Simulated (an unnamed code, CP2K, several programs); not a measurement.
Energy against volume for LiTlSe2, ordered on the wurtzite lattice (Pmc2_1) with 8 atoms a cell, at fixed shape and fractional coordinates, computed by several methods (PBE and r2SCAN, where shown, with plane waves in the unnamed code); the cell shown is that of r2SCAN. With free coordinates or axes held, a curve is too stiff, and on another method's shape its minimum isn't the method's own volume. It is orthorhombic, Pmc2_1 (No. 26); conventional cell a = 4.262 Å, b = 7.365 Å, c = 6.972 Å, 27.36 Å³ an atom. Around Li lie 4 Se at 2.53–2.58 Å; around Tl lie 4 Se at 2.66–2.68 Å; around Se lie 2 Li at 2.56–2.58 Å and 2 Tl at 2.68 Å; around Se lie 2 Li at 2.53 Å and 2 Tl at 2.66–2.68 Å. Simulation only: spin-unpolarised, and no claim that this is the phase found in nature. Energies count from each curve's lowest point; fits are third-order Birch-Murnaghan.

```
Li Tl Se
1.0
     4.26173    0.00000    0.00000
     0.00000    7.36526    0.00000
     0.00000    0.00000    6.97250
Li Tl Se
2 2 4
Direct
  0.00000 0.32906 0.99989
  0.00000 0.67094 0.49989
  0.50000 0.83686 0.00042
  0.50000 0.16314 0.50042
  0.00000 0.34472 0.63301
  0.50000 0.81942 0.61667
  0.50000 0.18058 0.11667
  0.00000 0.65528 0.13301
```

r2SCAN, on the shape of its own relaxed cell:
```tsv
V (Å³/atom)	E (meV/atom)
25.716	14.07
26.537	3.31
27.357	0.00
28.178	2.96
28.999	11.18
```
V₀ = 27.36 Å³ an atom and B₀ = 41 GPa.

**Question.** PBE, on the shape of its own relaxed cell, gives
```tsv
V (Å³/atom)	E (meV/atom)
26.503	12.58
27.349	2.97
28.195	0.00
29.041	2.61
29.887	9.90
```
What equilibrium volume and bulk modulus follow?

**Answer.** V₀ = 28.20 Å³ an atom and B₀ = 35 GPa.

PBE/SZV (CP2K), on the shape of the cell shown:
```csv
V (Å³/atom),E (meV/atom)
24.074,229.19
25.716,114.81
27.357,46.19
28.999,10.92
30.640,0.00
```
The lowest point is an end point, so the minimum isn't bracketed.

PBE/DZVP (CP2K), on the shape of the cell shown:

| V (Å³/atom) | E (meV/atom) |
| --- | --- |
| 24.074 | 110.95 |
| 25.716 | 39.92 |
| 27.357 | 6.53 |
| 28.999 | 0.00 |
| 30.640 | 12.65 |

V₀ = 28.66 Å³ an atom and B₀ = 35 GPa.

light PBE (260 eV, its own mesh), on the shape of the cell shown:
```
V (Å³/atom)  E (meV/atom)
     25.169         70.14
     26.263         29.58
     27.357          7.09
     28.452          0.00
     29.546          1.48
     30.640          7.36
```
The points scatter about a smooth fit, as a low cutoff and a light mesh can make them, so no fit is quoted.

Wall-clock times with 8 atoms in the input, where recorded: PBE single point in the unnamed code (11 runs), 0.85 to 9.9 s each; r2SCAN single point in the unnamed code (5 runs), 15 to 19 s each. They ran on 2 threads of Intel Xeon 6975P-C (Granite Rapids). The hosts were shared, and the unnamed code was a development build.
